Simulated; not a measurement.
Level of theory: DFT PBE, scalar-relativistic, plane waves, PAW. Settings: cutoff 420 eV, Γ-centred meshes spaced at most about 0.3 Å⁻¹, and about 0.25 Å⁻¹ or finer for metals (2π included), Gaussian smearing. No spin polarisation.

All energies are static (0 K, no zero-point motion).

Question: Which of these relaxed structures of In₃SbO₄ is the lowest in energy?
A.

```cif
data_structure
_symmetry_space_group_name_H-M 'R3:H'
_symmetry_Int_Tables_number 146
_cell_length_a 7.6824
_cell_length_b 7.6824
_cell_length_c 8.2055
_cell_angle_alpha 90.000
_cell_angle_beta 90.000
_cell_angle_gamma 120.000
_cell_volume 419.40
loop_
_atom_site_label
_atom_site_type_symbol
_atom_site_symmetry_multiplicity
_atom_site_Wyckoff_symbol
_atom_site_fract_x
_atom_site_fract_y
_atom_site_fract_z
_atom_site_occupancy
In1 In 9 b 0.17834 0.35761 0.59705 1
Sb1 Sb 3 a 0.00000 0.00000 0.25385 1
O1 O 3 a 0.00000 0.00000 0.81661 1
O2 O 9 b 0.77560 0.77568 0.37946 1
```

B.

```cif
data_structure
_symmetry_space_group_name_H-M 'P4/mmm'
_symmetry_Int_Tables_number 123
_cell_length_a 3.8670
_cell_length_b 3.8670
_cell_length_c 9.0619
_cell_angle_alpha 90.000
_cell_angle_beta 90.000
_cell_angle_gamma 90.000
_cell_volume 135.51
loop_
_atom_site_label
_atom_site_type_symbol
_atom_site_symmetry_multiplicity
_atom_site_Wyckoff_symbol
_atom_site_fract_x
_atom_site_fract_y
_atom_site_fract_z
_atom_site_occupancy
In1 In 2 h 0.50000 0.50000 0.24360 1
In2 In 1 a 0.00000 0.00000 0.00000 1
Sb1 Sb 1 b 0.00000 0.00000 0.50000 1
O1 O 4 i 0.00000 0.50000 0.14721 1
```

C.

```cif
data_structure
_symmetry_space_group_name_H-M 'Pmm2'
_symmetry_Int_Tables_number 25
_cell_length_a 3.2434
_cell_length_b 5.9203
_cell_length_c 7.4723
_cell_angle_alpha 90.000
_cell_angle_beta 90.000
_cell_angle_gamma 90.000
_cell_volume 143.48
loop_
_atom_site_label
_atom_site_type_symbol
_atom_site_symmetry_multiplicity
_atom_site_Wyckoff_symbol
_atom_site_fract_x
_atom_site_fract_y
_atom_site_fract_z
_atom_site_occupancy
In1 In 1 a 0.00000 0.00000 0.27250 1
In2 In 1 b 0.00000 0.50000 0.82403 1
In3 In 1 d 0.50000 0.50000 0.21900 1
Sb1 Sb 1 c 0.50000 0.00000 0.65102 1
O1 O 2 g 0.00000 0.28413 0.10148 1
O2 O 2 h 0.50000 0.21235 0.41524 1
```

Answer: C. The next of these, A, lies 46 meV/atom higher. Forms: C Pmm2; A R3; B P4/mmm. All come from invented guesses. The lowest form computed isn't among them: it has space group P1 (No. 1), 19.3 Å³/atom and lies 106 meV/atom below the best shown.

Weakly bound directions are ill-defined at this level, which has no dispersion term (Pmm2, P4/mmm), and this can change margins and order among such cells. These runs have no spin–orbit coupling, which can matter for Sb. Cells relaxed within their symmetry can be saddle points. Some types were kept out of the candidates beforehand, so the set may lack a known form.
